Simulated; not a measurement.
Computed with DFT PBE, scalar-relativistic, plane waves, PAW, and for the lanthanide a 4f-in-core norm-conserving potential. All cells share a 630 eV cutoff and Γ-centred k meshes spaced about 0.3 Å⁻¹ or finer (0.25 for metals, 2π included). Collinear spin in cells that started with moments and kept them past the coarse steps, no spin elsewhere.

Temperature and zero-point effects are left out. All come from trial cells, and lower structures may exist.

Problem. These unrelaxed guesses for Dy₂Ti are each relaxed within their symmetry. Order them by the energy at which they end, lowest first.
A.

```cif
data_structure
_symmetry_space_group_name_H-M 'P-4m2'
_symmetry_Int_Tables_number 115
_cell_length_a 3.9394
_cell_length_b 3.9394
_cell_length_c 3.9834
_cell_angle_alpha 90.000
_cell_angle_beta 90.000
_cell_angle_gamma 90.000
_cell_volume 61.82
loop_
_atom_site_label
_atom_site_type_symbol
_atom_site_symmetry_multiplicity
_atom_site_Wyckoff_symbol
_atom_site_fract_x
_atom_site_fract_y
_atom_site_fract_z
_atom_site_occupancy
Dy1 Dy 2 g 0.50000 0.00000 0.74132 1
Ti1 Ti 1 a 0.00000 0.00000 0.00000 1
```

B.

```cif
data_structure
_symmetry_space_group_name_H-M 'P6/mmm'
_symmetry_Int_Tables_number 191
_cell_length_a 4.0128
_cell_length_b 4.0128
_cell_length_c 4.5004
_cell_angle_alpha 90.000
_cell_angle_beta 90.000
_cell_angle_gamma 120.000
_cell_volume 62.76
loop_
_atom_site_label
_atom_site_type_symbol
_atom_site_symmetry_multiplicity
_atom_site_Wyckoff_symbol
_atom_site_fract_x
_atom_site_fract_y
_atom_site_fract_z
_atom_site_occupancy
Dy1 Dy 2 d 0.33333 0.66667 0.50000 1
Ti1 Ti 1 a 0.00000 0.00000 0.00000 1
```

Solution. B (ends in P6/mmm, 0 meV/atom), A (ends in P-4m2, 153 meV/atom). Even the lowest end lies +0.31 eV/atom against the elements.

Another magnetic order may lie lower. Cells relaxed within their symmetry can be saddle points. Some structure types and database cells were kept out of the candidates from the start, so a known form may be missing.

The lanthanide is trivalent by construction, without f bands, f moments or other valences. The reference runs of the other elements, and any phases without the lanthanide, used 420 eV, which shifts energies against them by under 10 meV/atom. The lanthanide's reference is the lowest of its hcp, dhcp and fcc cells.

Cost: 4 of the runs behind this (PBE cell relaxation; inputs of 3 atoms) took 59 s to 11 min of wall time each, on one thread of Arm Neoverse V2. Launch command: `dft run input.yaml --threads 1 --pin off --max-ram 2816MiB --backend cpu --events-out ev --progress --plain --runs-dir out`. The hosts were shared, so the times are rough. The program was a development build.
